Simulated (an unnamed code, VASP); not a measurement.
# ZrAl26N27 (Zr_Al) in two plane-wave programs

Wanted: the spread between two codes on one cell, functional and k mesh. The cell is taken from a series of runs on this material, whose earlier steps may have relaxed, scaled, displaced or heated it; both programs get it as it stands.

Program: the unnamed code. Level of theory: plane waves, with VASP 6.6.1 beside it; r2SCAN. Results are calculated unless marked as measured.

### 1. Starting point

The cell holds 54 atoms: 26 Al, 27 N and 1 Zr. Its edges and angles: a = 9.269 Å, b = 9.269 Å, c = 9.269 Å, α = 60.0°, β = 60.0°, γ = 60.0°. It derives from AlN (AlN (F-43m)). Nearest the centre at fractional (0.333, 0.667, 0.667): Zr54 at 0.16 Å, N35 at 2.03 Å, N43 at 2.08 Å, N44 at 2.10 Å, N41 at 2.11 Å, Al7 at 2.94 Å, Al16 at 3.02 Å, Al13 at 3.02 Å.

Coordinates:

```xyz
54
Lattice="0.0000 6.5542 6.5542 6.5542 0.0000 6.5542 6.5542 6.5542 0.0000" Properties=species:S:1:pos:R:3 pbc="T T T"
Al    0.0272    6.5566    6.5427
Al    2.1863    8.7272    6.5568
Al    4.3797   10.8858    6.5671
Al    2.2058    6.5584    8.7204
Al    4.3883    8.7194    8.7184
Al    6.5630    4.3777    2.1867
Al   10.8195    6.6474    4.4823
Al    6.5810    8.7185   10.9145
Al    8.7374   10.8879   10.9267
Al    6.5545    2.1910    8.7403
Al    2.1778    4.3064    2.2158
Al    4.3993    6.5584    2.2178
Al    2.2965    2.1279    4.4099
Al    4.3866    4.3858    4.3575
Al    6.5213    6.5606    4.3416
Al    4.3320    2.1247    6.4478
Al    6.5278    4.3056    6.5623
Al   13.1052   10.9166   10.9187
Al    2.1857    6.5384    4.3648
Al   10.9217    8.7443   10.9277
Al    2.2055    4.3796    6.5420
Al    4.3785    6.5384    6.5580
Al    6.5020    8.7839    6.5666
Al   10.9303   10.9133    8.7467
Al    6.5287    6.5017    8.7724
Al    8.7373    8.7791    8.7923
N     1.0958    1.0881    1.1018
N     3.2913    3.2581    1.0990
N     5.4678    5.4685    1.0945
N     3.3012    1.0924    3.1813
N     5.4825    3.2742    3.2697
N     7.6614    5.4735    3.2890
N     5.5683    1.0876    5.4511
N     7.6482    3.2615    5.4575
N     9.8812    5.3014    5.4336
N     1.1131    3.2404    3.3203
N     3.2889    5.4596    3.2610
N     5.4596    7.6537    3.2830
N     3.2990    3.3695    5.4445
N     5.4889    5.4604    5.4610
N     7.4859    7.7745    5.3767
N     5.4252    3.2363    7.6306
N     7.5697    5.3026    7.7282
N     9.9178    7.7564    7.8067
N     1.1030    5.4525    5.4643
N     3.2866    7.6348    5.4620
N     5.4534    9.8379    5.4678
N     3.2866    5.4513    7.6498
N     5.4913    7.6281    7.6450
N     7.6564    9.8375    7.6482
N     5.4279    5.4687    9.8750
N     7.6591    7.6317    9.8153
N     9.8305    9.8386    9.8472
Zr    8.7557    6.7104    6.5241
```

### 2. The unnamed code: single point, r2SCAN

The unnamed code runs on its PAW soft_1 files.

With cell and atoms fixed, the geometry can't cause a difference; cores, projectors, grids and the points listed under the comparison can.

The input, input.yaml:

```yaml
crystal:
  checkpoint: "../qm1.relax.run"
  host: checkpoint
basis:
  ecutwfc: 500
  xc_grid: 2
hamiltonian:
  xc: r2scan
  pseudopotentials: { kind: paw, paw: { folder: soft_1 } }
kpoints:
  mp_grid: { grid: [2, 2, 2], shift: [0.5, 0.5, 0.5] }
scf:
  occupations: { method: fermi_dirac, width: 0.01 }
  max_iter: 80
output:
  forces: true
  eigenvalues: true
  charged_corrections: { defect_position: [0.333333, 0.666667, 0.666667] }
checkpoint:
  read: "../qm1.relax.run"
  write: "../qm1.point_neutral.run"
  compress: false
  write_wavefunctions: false
  write_every: 100000
magnetization:
  spin_polarized: true
  initial_magnetization: 1
  spin_locking: { lock_magnetization: hard }
```

Command:

```
$ dft run input.yaml --threads 4 --pin off --max-ram 7536MiB --backend cpu --events-out ev --progress --plain --runs-dir out
```

Numbers of over 12 decimals in the logs are rounded to 6 here.

The log of the run:

```text
Warning: This run holds its total moment fixed (magnetization.spin_locking.lock_magnetization: hard) and mixes its density by anderson or broyden (scf.mixing.algorithm, typed or taken by auto). Slabs with a fixed moment have converged under broyden above another state at the same moment, at the default mixing steps and at smaller ones, and under scf.lower_state_search: standard, light or off a state that such a mixer [...]
checkpoint.read: neither the saved density nor the saved orbitals are used: the state is of another total charge, and does not settle where this run's electrons and spins go. The run starts from its atoms. Which states do: the manual's quickstart, A charge series.
crystal.checkpoint: the structure is that of <dir>, a `relax` run, at its step 13: its result, under r2scan at a charge of -1 e; 54 atoms read, 0 with a starting moment; this deck's charge is 0 e; no density is read with it (checkpoint.read); crystal.structure_sha256 for this input is
Engine: dft, aarch64-unknown-linux-gnu
Pseudopotentials: kind: paw
Pseudopotential: Al, paw, valence charge 3, recommended cutoff 500 eV (meta_gga), soft_1/Al.paw
Pseudopotential: N, paw, valence charge 5, recommended cutoff 500 eV (meta_gga), soft_1/N.paw
Pseudopotential: Zr, paw, valence charge 12, recommended cutoff 500 eV (meta_gga), soft_1/Zr.paw
Functional definition: r2SCAN
  parameter k0 = 0.174
  parameter k1 = 0.065
  parameter a1 = 4.9479
  exchange = r2scan_x(k0 = k0, k1 = k1, a1 = a1)
  correlation = r2scan_c
Crystal: 54 atoms, lattice volume = 563.102 Å³
Basis set: ecut = 500 eV, 14331 PW (Γ), exchange–correlation on 144×144×144 points (8 copies of the dense FFT grid, shifted against one another)
Bands: 167, of which v1, the nominal top of the filled ones, is band 113 counted from 1 (112 counted from 0)
Symmetry: 1 space group operations
Space group: P1 (ITA 1), of the structure as read, at distance tolerance 8.3e-5 Å
Magnetic group: BNS 1.1 (UNI 1), of the structure as read, at distance tolerance 8.3e-5 Å
k-points: 4 of 8 (time reversal used)
Non-local potential: Al, projectors of the file, l = 0: 2, l = 1: 2, l = 2: 1
Non-local potential: N, projectors of the file, l = 0: 2, l = 1: 2, l = 2: 1
Non-local potential: Zr, projectors of the file, l = 0: 3, l = 1: 2, l = 2: 2, l = 3: 1
PAW form: soft (Blöchl's): semilocal exchange-correlation on the pseudo side does not see the compensation charge
PAW frozen core: Al, regenerated for the run's functional (the file was generated under x = pbe(κ = 0.804, μ = 0.219515), c = pbe(β = 0.066725))
PAW frozen core: N, regenerated for the run's functional (the file was generated under x = pbe(κ = 0.804, μ = 0.219515), c = pbe(β = 0.066725))
PAW frozen core: Zr, regenerated for the run's functional (the file was generated under x = pbe(κ = 0.804, μ = 0.219515), c = pbe(β = 0.066725))
PAW one-centre angular grid: Al, 302 points (default); XC on 160 Gauss nodes
PAW one-centre angular grid: N, 302 points (default); XC on 160 Gauss nodes
PAW one-centre angular grid: Zr, 590 points (default); XC on 160 Gauss nodes
Initial density: superposition of atomic densities (chi_scale 0.1, normalization cell, long waves kept (reshape's long-wave potential 0.24 eV rms))
Starting moments: Σ|m| = 1 μB on 54 of 54 sites
Initial wavefunctions: pseudopotential atomic-orbital guess
Functional: x = r2scan, c = r2scan; τ floored in thin density (d = 2e-4 eV/Å³)
SCF iter   1: F=—  HF=-28495.252918 eV  |F-HF|=—  |Δ(HF+E_count)|=         —  Δρ=4.35e-2 (↑4.35e-2 ↓4.28e-2)  dr2=6.54e1  dr2_τ=1.73e0  dr2_m=4.68e-2  M=1.000 μB ∫|m|=1.005 μB  β_m=1.00  ethr=3.10e-3  ⟨swp⟩=6.0  Hψ=5772  notcnv=0  defer=178
preconditioner: auto → Resta (q_TF=auto, 2.341 Å⁻¹)  ε∞=4.0  [insulator: Δε(μ)=0.532 eV  Ē_g=13.363 eV  σ=0.010 eV  W_gap=1.00  n_scr=112 (ndim 8)  ℏωp=23.1 eV  f_vac=0.000  D(μ)=0.00/eV (n_scr^D=0)  ε∞_Penn≈4.0]
spin=Collinear: Resta preconditioning applied to the charge; magnetization (m = ρ↑ − ρ↓) channel mixes plain (no charge-response kernel on spin).
SCF iter   2: F=—  HF=-28598.795287 eV  |F-HF|=—  |Δ(HF+E_count)|=    1.04e2  Δρ=3.17e-2 (↑3.16e-2 ↓3.17e-2)  dr2=3.09e1  dr2_τ=7.31e-2  dr2_m=9.71e-3  M=1.000 μB ∫|m|=1.062 μB  β_m=1.00  ethr=3.10e-3  ⟨swp⟩=3.0  Hψ=2481  notcnv=0  defer=396  κ⁻¹=1.0e0(r=1)
[...]
atom   9  Al     0.35976868     0.37090019    -0.03087893
  atom  10  N     -0.12311370    -0.14342333     0.05814383
  atom  11  Al     0.03485937     0.05678567     0.06495569
  atom  12  N      0.07153190     0.02771701     0.08555476
  atom  13  Al     1.44637301    -0.97603918    -1.40421321
  atom  14  N     -1.28450863    -0.01436179     0.10245021
  atom  15  Al     0.07714996     0.36947804    -0.32042583
  atom  16  N      0.03685622    -0.07417528     0.04140383
  atom  17  Al    -0.28791325    -0.16829028    -0.43092487
  atom  18  N     -0.42512393     1.50466399     0.14354604
  atom  19  Al     0.00393935    -0.03157437     0.10105781
  atom  20  N      0.05490123    -0.09626654    -0.11466665
  atom  21  Al     0.32215292    -0.10539488     0.29109313
  atom  22  N     -0.14500729    -0.04848909    -0.04774078
  atom  23  Al     0.32202323    -0.21060632     0.27403612
  atom  24  N     -0.02916687     0.01983582    -0.03748437
  atom  25  Al    -0.94054789     1.21424408    -1.01429337
  atom  26  N     -0.01210381    -1.19977094     0.06597183
  atom  27  Al     0.30148468     0.14978181    -0.24266649
  atom  28  N     -0.04572577    -0.04300339     0.03618129
  atom  29  Al    -0.19252170    -0.12795431    -0.24381768
  atom  30  N      0.70417634    -0.29917421    -0.05203891
  atom  31  Al     1.00408272     1.15523686     0.93432941
  atom  32  N      0.03182462    -0.05027504    -0.08498081
[...]
atom  47  Al    -0.20381863     0.38733388     0.13266622
  atom  48  N      0.08151516    -0.21599041    -0.12502813
  atom  49  Al     0.05532128     0.06489445     0.05709575
  atom  50  N     -0.15363912     0.07365824     0.05748588
  atom  51  Al    -0.23739179     0.10273960     0.27676471
  atom  52  N     -0.03142074    -0.12133819    -0.11366594
  atom  53  Al    -0.15838792     0.37676517     0.28102989
  atom  54  N      0.00368309    -0.03275019     0.05163573
  max |Σ_I F_I| component: 9.86e-3 eV/Å
--- Band table (eV; the first three rows and the last of 8) ---
  k-point 0 ↑: bands = [... 109 lower, 6.9106, 7.0271, 7.1125, 9.5635, 11.3630, 11.6615, 11.8910, 12.1635, ... 50 higher]
  k-point 1 ↑: bands = [... 109 lower, 6.8964, 6.9456, 7.1416, 9.5498, 11.2912, 11.7494, 11.8878, 12.1437, ... 50 higher]
  k-point 2 ↑: bands = [... 109 lower, 6.8776, 6.9972, 7.0417, 9.5337, 11.2629, 11.7707, 11.9143, 12.0206, ... 50 higher]
  k-point 3 ↓: bands = [... 109 lower, 6.9149, 7.0068, 7.0487, 11.0040, 11.4547, 11.7353, 12.0108, 12.2169, ... 50 higher]
```

Wall time 2.1 min (4 threads of Arm Neoverse V2, shared host); peak memory 3 GiB.

### 3. VASP: single point, r2SCAN

The same cell, functional, mesh and smearing now go to VASP, with its own data sets.

Lines of VASP's logs that name or quote its potential files are left out.

The input, INCAR:

```
SYSTEM = ZrAl26N27
PREC = Accurate
ENCUT = 580
EDIFF = 1E-06
NELM = 200
ISMEAR = -1
SIGMA = 0.01
LREAL = Auto
ALGO = Normal
METAGGA = R2SCAN
LASPH = .TRUE.
NBANDS = 152
ISPIN = 2
MAGMOM = 0 0 0 0 0 0 0.01 0 0 0 0 0 0.01 0 0 0.01 0 0 0 0 0 0 0 0 0 0 0 0 0 0.04 -0 0 0.04 0 0.03 0 0 -0 0.04 0 0.01 0 0.04 0.01 0 0 0 0 0 0 0 0 0 0.08
LMAXMIX = 4
LORBIT = 11
LWAVE = .FALSE.
LCHARG = .FALSE.
ISIF = 2
ISYM = 0
NUPDOWN = 1
GGA_COMPAT = .FALSE.
LMIXTAU = .TRUE.
KPAR = 4
```

The input, POSCAR:

```
ZrAl26N27
1.0
    0.0000000000      6.5541898631      6.5541898631
    6.5541898631      0.0000000000      6.5541898631
    6.5541898631      6.5541898631      0.0000000000
Al N Zr
26 27 1
Direct
    0.9972252052      0.0010209507      0.0031354152
    0.9991830641      0.0012142317      0.3323562426
    0.9973122573      0.0046588278      0.6635735781
    0.9973074369      0.3332003763      0.0033401902
    0.9955066200      0.3347003360      0.3348442636
    0.0001113461      0.3335235644      0.6678159822
    0.0236619982      0.6602252785      0.9905529783
    0.9957011251      0.6695685924      0.3345228269
    0.9976236521      0.6695050673      0.6635928426
    0.3339000829      0.9996498745      0.0003927691
    0.3314213377      0.0066488833      0.3256289284
    0.3339064763      0.0044794680      0.6667429068
    0.3235551462      0.3492777537      0.0011072702
    0.3323554742      0.3324818886      0.3368048765
    0.3342065572      0.3282123459      0.6667666260
    0.3234948826      0.6602801160      0.0006763033
    0.3310961340      0.6701399126      0.3258341310
    0.6659960231      0.9999205278      0.9995884443
    0.6650364102      0.0009217576      0.3325547708
    0.6675397816      0.9997436634      0.6666199240
    0.6649273459      0.3332165288      0.0032832389
    0.6650679469      0.3355203303      0.3325252056
    0.6750252397      0.3268712629      0.6651697183
    0.6659688061      0.6685583793      0.9991219881
    0.6671633613      0.6712822856      0.3248235558
    0.6739267588      0.6675448580      0.6655370704
    0.0834667342      0.0846396562      0.0825543747
    0.0813156003      0.0863681772      0.4157927170
    0.0835456761      0.0834529732      0.7507995161
    0.0741907041      0.4111945598      0.0924783143
    0.0809745640      0.4178919287      0.4185886634
    0.0839996638      0.4178181413      0.7511178126
    0.0740230900      0.7576726335      0.0919097861
    0.0816900116      0.7509831609      0.4159370014
    0.0651353294      0.7638988121      0.7437186900
    0.4155798369      0.0910104919      0.0788181551
    0.4143721399      0.0831764567      0.4186269864
    0.4178336917      0.0830711237      0.7499297665
    0.4207297507      0.4099673992      0.0933750668
    0.4144262757      0.4187794676      0.4186822142
    0.4321855228      0.3881544920      0.7540063482
    0.4151375907      0.7490979078      0.0786432126
    0.4166156464      0.7625145122      0.3924212255
    0.4306612927      0.7604351698      0.7527620977
    0.7486717784      0.0850439331      0.0832396715
    0.7483928548      0.0849717817      0.4164830549
    0.7516062635      0.0826438656      0.7494016137
    0.7487215579      0.4184419976      0.0830065597
    0.7462197735      0.4202090020      0.4176248574
    0.7498498672      0.4170640204      0.7510993844
    0.7564480797      0.7502267873      0.0779301144
    0.7466955162      0.7508723281      0.4177040486
    0.7518255983      0.7505990502      0.7492840657
    0.3416822260      0.6537341792      0.6821520274
```

The input, KPOINTS:

```
Points of the shifted mesh
8
Reciprocal
 0.2500000000  0.2500000000  0.2500000000 1
 0.2500000000  0.2500000000  0.7500000000 1
 0.2500000000  0.7500000000  0.2500000000 1
 0.2500000000  0.7500000000  0.7500000000 1
 0.7500000000  0.2500000000  0.2500000000 1
 0.7500000000  0.2500000000  0.7500000000 1
 0.7500000000  0.7500000000  0.2500000000 1
 0.7500000000  0.7500000000  0.7500000000 1
```

Potentials, in the order of the species: Al, N and Zr_sv (PBE family, release 64).

Command:

```
$ mpirun -np 8 vasp_std
```

The log of the run:

```text
[banner, memory and clock lines left out]
running    8 mpi-ranks, on    1 nodes
[...]
|                                                                             |
|           W    W    AA    RRRRR   N    N  II  N    N   GGGG   !!!           |
|           W    W   A  A   R    R  NN   N  II  NN   N  G    G  !!!           |
|           W    W  A    A  R    R  N N  N  II  N N  N  G       !!!           |
|           W WW W  AAAAAA  RRRRR   N  N N  II  N  N N  G  GGG   !            |
|           WW  WW  A    A  R   R   N   NN  II  N   NN  G    G                |
|           W    W  A    A  R    R  N    N  II  N    N   GGGG   !!!           |
|                                                                             |
|     For optimal performance we recommend to set                             |
|       NCORE = 2 up to number-of-cores-per-socket                            |
|     NCORE specifies how many cores store one orbital (NPAR=cpu/NCORE).      |
|     This setting can greatly improve the performance of VASP for DFT.       |
[...]
|                                                                             |
|     You enforced a specific xc type in the INCAR file but a different       |
|     [... a line on the potential file left out ...]
|     I HOPE YOU KNOW WHAT YOU ARE DOING!                                     |
|                                                                             |

 LDA part: xc-table for (None), standard interpolation
 POSCAR, INCAR and KPOINTS ok, starting setup
[...]
entering main loop
       N       E                     dE             d eps       ncg     rms          rms(c)
DAV:   1     0.100905542361E+04    0.10091E+04   -0.11637E+05  4864   0.152E+03
DAV:   2    -0.528631651411E+03   -0.15377E+04   -0.14617E+04  6048   0.317E+02
DAV:   3    -0.651683590885E+03   -0.12305E+03   -0.12191E+03  6096   0.948E+01
DAV:   4    -0.655573850357E+03   -0.38903E+01   -0.38726E+01  7520   0.141E+01
[...]
DAV:  19    -0.530480798417E+03   -0.15027E-04   -0.81810E-06  5288   0.999E-03    0.551E-03
DAV:  20    -0.530480796530E+03    0.18865E-05   -0.22308E-06  3432   0.566E-03    0.231E-03
DAV:  21    -0.530480797465E+03   -0.93456E-06   -0.13597E-06  3064   0.384E-03
   1 F= -.53048080E+03 E0= -.53048080E+03  d E =-.106350E-13  mag=     1.0000
```

OUTCAR, selected parts (step 3):

```text
  FREE ENERGIE OF THE ION-ELECTRON SYSTEM (eV)
  ---------------------------------------------------
  free  energy   TOTEN  =      -530.4807974646 eV

  energy  without entropy=     -530.4807974646  energy(sigma->0) =     -530.48079746

 magnetization (x)
# of ion       s       p       d       tot
------------------------------------------
    1        0.000   0.001   0.000   0.001
    2        0.000  -0.000   0.000  -0.000
    3        0.000   0.001   0.000   0.001
    4        0.000   0.001   0.000   0.001
    5        0.001   0.002   0.000   0.003
    6        0.000   0.000   0.000   0.000
    7        0.001   0.015   0.000   0.016
    8        0.001   0.002   0.000   0.002
    9        0.000   0.001   0.000   0.001
   10       -0.000   0.000   0.000   0.000
   11       -0.000   0.000   0.000   0.000
   12        0.000   0.000   0.000   0.001
   13        0.001   0.011   0.000   0.012
[...]
--------------------------------------------------
tot          0.046   0.248   0.132   0.425
```

The run ends at a pressure of 3.77 GPa, with forces up to 2.5 eV/Å.

### 4. Differences

Known differences besides the potentials themselves: VASP starts from the moments at which the unnamed code ended; VASP keeps PBE cores, the unnamed code makes them for the functional; the cutoff is 500 eV in the unnamed code and 580 eV in VASP (PREC = Accurate, projectors in real space); site moments are counted in spheres of each program's own size. Total energies have different zeros and are not compared.

The two programs side by side:

```
                             quantity  unnamed  VASP  difference
total moment, fixed by the input (μB)    1.00  1.00        0.00
                  moment on Zr54 (μB)    0.08  0.16       -0.08
```

Forces on 9 of the 54 atoms, those with the largest forces and the largest differences (eV/Å; atoms numbered as in POSCAR):

```
atom         unnamed x, y, z            VASP x, y, z
 Al7   1.446, -0.976, -1.404   1.452, -0.979, -1.410
Al13   -0.941, 1.214, -1.014   -0.942, 1.216, -1.015
Al16     1.004, 1.155, 0.934     1.005, 1.158, 0.939
 N33   -1.285, -0.014, 0.102   -1.295, -0.013, 0.103
 N35    -0.425, 1.505, 0.144    -0.409, 1.494, 0.129
 N41   0.704, -0.299, -0.052   0.674, -0.272, -0.086
 N43    0.364, 1.297, -0.384    0.350, 1.291, -0.372
 N44  -0.060, -0.138, -0.776  -0.028, -0.112, -0.745
Zr54   -0.526, -2.312, 0.796   -0.530, -2.349, 0.789
```

The forces differ by 7.7 meV/Å r.m.s., which is 1.7 % of the r.m.s. force of 0.445 eV/Å (both taken over all components). The two runs ended with unlike total or site moments, perhaps in different magnetic states; the other differences may follow from that, so they don't measure the programs' precision.

### 5. What came out

| Item | Value |
| --- | --- |
| difference in moment on Zr54 (single point, r2SCAN) | -0.08 μB |

What this shows: The difference in moment on Zr54 is -0.08 μB (single point, r2SCAN). The runs of the single point, r2SCAN pair ended with unlike moments, so it says little about numerical agreement. What causes the difference of the single point, r2SCAN pair stays open here. How closely two codes agree says nothing of how well the functional describes the real material.

[Lines on the potential files, build, host, timing and source positions are cut from VASP's logs without a mark.]

[Logs are printed without paths, hosts, clocks, repeated set-up lines and the standing remarks that a program may print on its own settings, such as how far it seeks lower states.]

[Hosts, paths, dates, database ids (printed as entryN), source tags and the programs' standing remarks are cut or masked in the printed files.]

[VASP runs that did not converge can be left out without a line of their own.]
